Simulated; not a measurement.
input.yaml:

```yaml
crystal:
  lattice:
    - [-1.8952739507, 1.8952739507, 4.9800291035]
    - [1.8952739507, -1.8952739507, 4.9800291035]
    - [1.8952739507, 1.8952739507, -4.9800291035]
  atoms:
    - { symbol: Ca, position: [0.0, 0.0, 0.0] }
    - { symbol: Fe, position: [0.75, 0.25, 0.5], spin: 0.05 }
    - { symbol: Fe, position: [0.25, 0.75, 0.5], spin: 0.05 }
    - { symbol: P, position: [0.3565139621, 0.3565139621, 0.0] }
    - { symbol: P, position: [0.6434860379, 0.6434860379, 0.0] }
basis:
  ecutwfc: 500
  ecutrho_ratio: 4
kpoints:
  mp_grid: { grid: [10, 10, 10] }
hamiltonian:
  xc: r2scan
scf:
  occupations: { method: gaussian, width: 0.05 }
output:
  forces: true
  stress: true
  eigenvalues: true
  populations: true
magnetization:
  spin_polarized: true
relax:
  f_tol: 0.01
  max_steps: 40
  cell: { stress_tol: 0.1, fix: [volume] }
```

Launched as:
```sh
dft run input.yaml --threads 4 --pin off --max-ram 7168MiB --backend cpu --events-out ev --progress --plain --runs-dir out
```

The start was a prototype's sites filled with these elements; the Crystallography Open Database holds the compound in this structure.

**Question.** Predict the main results.

**Answer.** Energy lowered by 0.2 meV/atom, pressure 0.2 GPa, gap on the mesh zero (metallic), no spin moment left (r²SCAN, scalar-relativistic).

The output:

```
Pseudopotentials: kind: paw
Pseudopotential: Ca, paw, valence charge 10, recommended cutoff 500 eV (meta_gga), Ca.paw
Pseudopotential: Fe, paw, valence charge 16, recommended cutoff 500 eV (meta_gga), Fe.paw
Pseudopotential: P, paw, valence charge 5, recommended cutoff 500 eV (meta_gga), P.paw
Crystal: 5 atoms, lattice volume = 71.554 Å³
Basis set: ecut = 500 eV, 1799 PW (Γ), FFT grids on a1+a3, a2+a3, a3, exchange–correlation on 120×120×180 points (64 copies of the dense FFT grid, shifted against one another)
Bands: 32, of which v1, the nominal top of the filled ones, is band 26 counted from 1 (25 counted from 0)
Symmetry: 16 space group operations
Space group: I4/mmm (ITA 139), of the structure as read, at distance tolerance 4.2e-5 Å
Magnetic group: BNS 139.531 (UNI 1191), of the structure as read, at distance tolerance 4.2e-5 Å
k-points: 102 of 1000
Initial density: superposition of atomic densities (chi_scale 0.1, normalization cell, long waves kept (reshape's long-wave potential 0.01 eV rms))
Starting moments: Σ|m| = 0.1 μB on 2 of 5 sites
Initial wavefunctions: pseudopotential atomic-orbital guess
Functional: x = r2scan, c = r2scan; τ floored in thin density (d = 2e-4 eV/Å³)
```

SCF trace (energy estimate counted from the last row; the run made several SCF loops, for ionic steps, more bands or searches for a lower state, numbered loop.iteration):
```tsv
iteration	ΔE (eV)	density residual (eV)
1.1	1.910	5.44e0
1.2	3.674	8.96e-1
1.3	2.397	8.45e-1
1.4	0.473	6.10e-1
1.5	-0.053	2.72e-1
1.6	-0.010	4.24e-2
1.7	-0.007	4.16e-2
1.8	-5.0e-03	2.27e-2
1.9	4.2e-03	1.14e-3
1.10	2.4e-03	2.76e-3
1.11	1.0e-03	1.39e-3
1.12	9.0e-04	2.21e-4
1.13	9.3e-04	1.27e-4
…	…	…
4.9	0.000	2.40e-9
4.10	0.000	7.31e-10
4.11	0.000	1.65e-11
4.12	0.000	3.72e-11
```

```
SCF converged after 12 iterations
Magnetization: 0.0000 μB (26.0000 up, 26.0000 down)
Absolute magnetization: 0.0000 μB (∫|ρ↑−ρ↓|, with the PAW one-centre terms)
Per-site moments (μB) at R_I (Å): [(0.00000, 1.25233), (0.00000, 0.89774), (0.00000, 0.89774), (0.00000, 0.89774), (0.00000, 0.89774)]
Free energy (F): -12315.447831 eV
E sigma→0 (E₀):  -12315.446747 eV
Entropy (-TS):   -0.002168 eV (-0.434 meV/atom)
Fermi energy:    13.598468 eV
--- Forces (eV/Å), atoms counted from 1 ---
  atom   1  Ca     0.00000000     0.00000000     0.00000000
  atom   2  Fe     0.00000000     0.00000000     0.00000000
  atom   3  Fe     0.00000000     0.00000000     0.00000000
  atom   4  P      0.00000000     0.00000000    -0.00253959
  atom   5  P      0.00000000     0.00000000     0.00253959
--- Stress (GPa, compression-positive) ---
        0.175354       0.000000       0.000000
        0.000000       0.175354       0.000000
        0.000000       0.000000       0.143473
  P = ⅓ Tr σ = 0.1647 GPa (1.647 kbar)
--- Band table (eV; the first three rows and the last of 204) ---
  k-point 0 ↑: bands = ["-76.3868", "-76.3618", "-41.2888", "-41.2888", "-41.1641", "-41.1641", "-40.9751", "-40.9453", "-28.7288", "-8.9011", "-8.9010", "-8.9010", "-0.3202", "2.7470", "6.8207", "9.1443", "9.1443", "9.3427", "9.9492", "9.9492", "10.4911", "12.7322", "12.9214", "12.9956", "13.3744", "13.3744", "14.3644", "14.6341", "16.1633", "16.1633", "18.2184", "18.2869"]
  k-point 1 ↑: bands = ["-76.3856", "-76.3630", "-41.2906", "-41.2757", "-41.1778", "-41.1629", "-40.9737", "-40.9467", "-28.7272", "-8.9165", "-8.9114", "-8.8972", "-0.1460", "2.7354", "6.9694", "8.8625", "9.1690", "9.4500", "9.5694", "9.9908", "10.6150", "12.6402", "12.8537", "12.8929", "13.2141", "13.2243", "14.3289", "14.4865", "15.5565", "16.7564", "18.2494", "18.3091"]
  k-point 2 ↑: bands = ["-76.3825", "-76.3662", "-41.2951", "-41.2414", "-41.2137", "-41.1596", "-40.9698", "-40.9503", "-28.7231", "-8.9521", "-8.9385", "-8.8875", "0.3244", "2.7177", "7.2241", "8.4339", "8.7092", "9.2283", "9.7604", "10.0415", "10.8369", "12.4825", "12.5761", "12.6769", "12.8526", "12.9414", "13.8778", "14.6226", "14.9538", "17.6885", "17.8560", "18.2670"]
  k-point 101 ↓: bands = ["-76.3868", "-76.3619", "-41.2888", "-41.2888", "-41.1641", "-41.1641", "-40.9752", "-40.9453", "-28.7282", "-8.9228", "-8.9006", "-8.9006", "0.5484", "1.3327", "7.3578", "9.2545", "9.2545", "9.7181", "9.7181", "9.8762", "10.5174", "12.0048", "13.0327", "13.5544", "13.5544", "13.9949", "14.3643", "15.3929", "15.8725", "17.1435", "17.1435", "17.8913"]
--- Relaxed structure (3 steps of the walk, 3 accepted, 1 SCFs on fresh bases) ---
  F+E_penalty+E_count = -12315.44783119 eV   max|allowed force component| = 2.540e-3 eV/Å   (the final SCF, on the basis selected at the relaxed cell)
  cell:  # Å, volume = 71.5543 Å³
    - [-1.89831, 1.89831, 4.96411]
    - [1.89831, -1.89831, 4.96411]
    - [1.89831, 1.89831, -4.96411]
  atoms:
    - { symbol: Ca, position: [0.00000, 0.00000, 0.00000] }
    - { symbol: Fe, position: [0.75, 0.25, 0.5] }
    - { symbol: Fe, position: [0.25, 0.75, 0.5] }
    - { symbol: P, position: [0.35721, 0.35721, 0.00000] }
    - { symbol: P, position: [0.64279, 0.64279, 0.00000] }
--- Löwdin populations: 5 sites ---
  site symbol       q [e]    m [muB]
     0     Ca      8.4229     0.0000
     1     Fe     15.8837     0.0000
     2     Fe     15.8837     0.0000
     3      P      5.3802     0.0000
     4      P      5.3802     0.0000
```

Run time: 34 s on 4 threads of AMD EPYC 9R45 96-Core Processor (Zen 5) (shared host), peak memory 1 GiB.

Absolute energies hang on the potentials; compare differences alone.
